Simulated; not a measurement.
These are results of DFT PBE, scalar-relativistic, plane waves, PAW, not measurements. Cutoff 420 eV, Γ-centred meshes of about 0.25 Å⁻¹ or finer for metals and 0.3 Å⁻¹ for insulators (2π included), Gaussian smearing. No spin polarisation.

These are static total energies at zero pressure.

Two forms of ScAl2As3 were relaxed alike.

A.

```yaml
crystal:
  lattice:
    - [3.99517, 0.00000, 0.00000]
    - [-1.99759, 3.45992, 0.00000]
    - [0.00000, 0.00000, 10.10221]
  atoms:
    - { symbol: Sc, position: [0.00000, 0.00000, 0.05988] }
    - { symbol: Al, position: [0.00000, 0.00000, 0.75228] }
    - { symbol: Al, position: [0.33333, 0.66667, 0.42377] }
    - { symbol: As, position: [0.66667, 0.33333, 0.85925] }
    - { symbol: As, position: [0.00000, 0.00000, 0.51071] }
    - { symbol: As, position: [0.33333, 0.66667, 0.18411] }
```

B.

```yaml
crystal:
  lattice:
    - [-1.88134, 2.73423, 5.67911]
    - [1.88134, -2.73423, 5.67911]
    - [1.88134, 2.73423, -5.67911]
  atoms:
    - { symbol: Sc, position: [0.00000, 0.00000, 0.00000] }
    - { symbol: Al, position: [0.33431, 0.33431, 0.00000] }
    - { symbol: Al, position: [0.66569, 0.66569, 0.00000] }
    - { symbol: As, position: [0.17647, 0.67647, 0.50000] }
    - { symbol: As, position: [0.82353, 0.32353, 0.50000] }
    - { symbol: As, position: [0.50000, 0.00000, 0.50000] }
```

Task: Which would you expect to be lower, and how large is the difference?

Result: A is lower, by 98 meV/atom. A has space group P3m1 (No. 156), 23.3 Å³/atom and a gap of 0.70 eV on its mesh; B has Sc and Al ordered on rock salt sites, space group Immm (No. 71), 19.5 Å³/atom and no gap. Counting As atoms around Al and Sc (those within 1.25 times the shortest such distance or 1.15 times the sum of covalent radii; a plus sign parts nearer from farther groups), A has Sc 3+3, Al 4 and B has Sc 6, Al 6. The lower one is the more open, so pressure narrows the difference. Both come from trial cells of a structure search.

Kohn–Sham gaps at this level usually fall short of measured ones. Trial moments fell under 0.15 μB along the way in Immm; another start might hold them. With atoms moved at random, A came back. B had no clear such test and can be a saddle point.

Wall-clock times, where recorded: PBE single point (6 atoms), 19 s on one thread; PBE cell relaxation (2 runs, 6 atoms), 74 to 95 s each on one thread; PBE phonon run, 11 min on 3 threads. They ran on Intel Xeon 6975P-C (Granite Rapids). Launch command of the longest: `dft run input.yaml --threads 3 --pin off --max-ram 7680MiB --backend cpu --events-out ev --progress --plain --runs-dir out`. Each time covers all that its run computed. The hosts were shared, so the times are rough. The program was a development build.
